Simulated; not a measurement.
# TaS2 (P6/mmm)

The calculation used DFT PBE+D3(BJ), scalar-relativistic, plane waves, PAW.

Cutoff 420 eV; k points 12×12×16 on the computed 3-atom cell (Γ-centred); Gaussian smearing, width 0.10 eV; no spin polarisation.

The structure is relaxed at this level of theory with its symmetry kept, and needn't be the ground state of this composition.

Space group P6/mmm (No. 191), hexagonal, a = 4.426 Å, c = 2.998 Å. Ta is surrounded by 6 S at 2.56 Å and 2 Ta at 3.00 Å; around S lie 3 S at 2.56 Å, 3 Ta at 2.56 Å and 2 S at 3.00 Å.

- Volume per atom: 16.95 Å³
- Kohn–Sham band gap: none (metal)
- Density of states at the Fermi level: 2.2 states/eV per cell
- Orbital (Löwdin) character within 0.5 eV of the Fermi level: Ta 5d 50 %, S 3p 39 %, unprojected 5 %
- Bader charge by site (e): Ta (1 in the cell) 1.34, S (2 in the cell) -0.67

Spin-orbit coupling is left out, which matters for the bands of heavy elements. Spin polarisation was left out, and a magnetic state may lie lower.

The cell was found from a structure generator's guess, not taken from experiment. Löwdin shares on free-atom orbitals overweight diffuse shells.

Wall times with 3 atoms in the input, where recorded: PBE+D3(BJ) single point, 33 s; PBE+D3(BJ) cell relaxation, 80 s. They ran on one thread of Arm Neoverse V2. This isn't a like-for-like benchmark. The hosts were shared with other jobs. The program was a development build.
